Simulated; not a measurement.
# Trial structures of K2Be2Pt: starts and ends

Theory: DFT PBE, scalar-relativistic, plane waves, PAW. Settings: cutoff 420 eV, Γ-centred meshes spaced at most about 0.3 Å⁻¹, and about 0.25 Å⁻¹ or finer for metals (2π included), Gaussian smearing. No spin polarisation in the final relaxations.

Each guess was relaxed in cell and atoms at zero pressure, within the symmetry of its start. Temperature and zero-point effects are left out. Coordination counts all near atoms (those within 1.25 times the shortest distance at each site; a plus sign parts nearer from farther groups; a slash parts the counts of unlike sites).

```tsv
guess	made from	start group	V start (Å³/atom)	end group	V end (Å³/atom)	coordination at the end	gap on mesh (eV)	E over the lowest end (meV/atom)
1	random cell	P6/mmm	23.4	P6/mmm	32.2	K 8, Be 5, Pt 6	0	929
2	random cell	P4/mmm	22.6	P4/mmm	26.8	K 10, Be 2, Pt 2	0	0
3	random cell	P4mm	21.2	?	?	?	?	?
4	Yb2SeO2 type	P-3m1	20.6	P-3m1	20.2	K 12, Be 3, Pt 12	0	340
5	La2Ni2I type	P-6m2	21.1	P-6m2	24.0	K 15, Be 3, Pt 6+6	0	314
```

Guess 3 as it starts:

Space group P4mm (No. 99). a = 4.518 Å, b = 4.518 Å, c = 5.202 Å, α = 90.00°, β = 90.00°, γ = 90.00°
```tsv
atom	site	symmetry	x	y	z
K	2c	2mm.	0.5000	0.0000	0.0933
Be	1a	4mm	0.0000	0.0000	0.3075
Be	1b	4mm	0.5000	0.5000	0.5158
Pt	1a	4mm	0.0000	0.0000	0.7976
```

Task: Predict the end of this guess and its energy over the lowest end.

Result: It ends in space group P4mm (No. 99), with a = 6.247 Å, c = 4.260 Å, 33.2 Å³/atom and no gap. It lies 191 meV/atom over the lowest end, above guess 2 and below guess 5. Counting all near atoms, this end has K 2+6, Be 2/8+6, Pt 2 and the lowest (guess 2) has K 10, Be 2, Pt 2.

```cif
data_structure
_symmetry_space_group_name_H-M 'P4mm'
_symmetry_Int_Tables_number 99
_cell_length_a 6.2469
_cell_length_b 6.2469
_cell_length_c 4.2599
_cell_angle_alpha 90.000
_cell_angle_beta 90.000
_cell_angle_gamma 90.000
_cell_volume 166.24
loop_
_atom_site_label
_atom_site_type_symbol
_atom_site_symmetry_multiplicity
_atom_site_Wyckoff_symbol
_atom_site_fract_x
_atom_site_fract_y
_atom_site_fract_z
_atom_site_occupancy
K1 K 2 c 0.50000 0.00000 0.99879 1
Be1 Be 1 a 0.00000 0.00000 0.40360 1
Be2 Be 1 b 0.50000 0.50000 0.50267 1
Pt1 Pt 1 a 0.00000 0.00000 0.90377 1
```

Formation energies are uncorrected and refer to the elements' standard structures at the same level.

Task: Is the lowest end bound against the elements?

Result: No: its formation energy is +0.49 eV/atom. It can't be a ground state, since the elements alone are lower.

Spin–orbit coupling, which can matter for Pt, is left out. Cells relaxed within their symmetry can be saddle points. A lower structure may well exist outside this small set. Some candidate types were left out of the draw beforehand, so a known form may be missing.

Run times: 5 of the runs behind this (PBE cell relaxation; inputs of 5 atoms) needed 17 s to 3.8 min of wall time each (median 58 s), on one thread of Arm Neoverse V2. Launch command: `dft run input.yaml --threads 1 --pin off --max-ram 2560MiB --backend cpu --events-out ev --progress --plain --runs-dir out`. The hosts were shared with other jobs. The program was a development build.
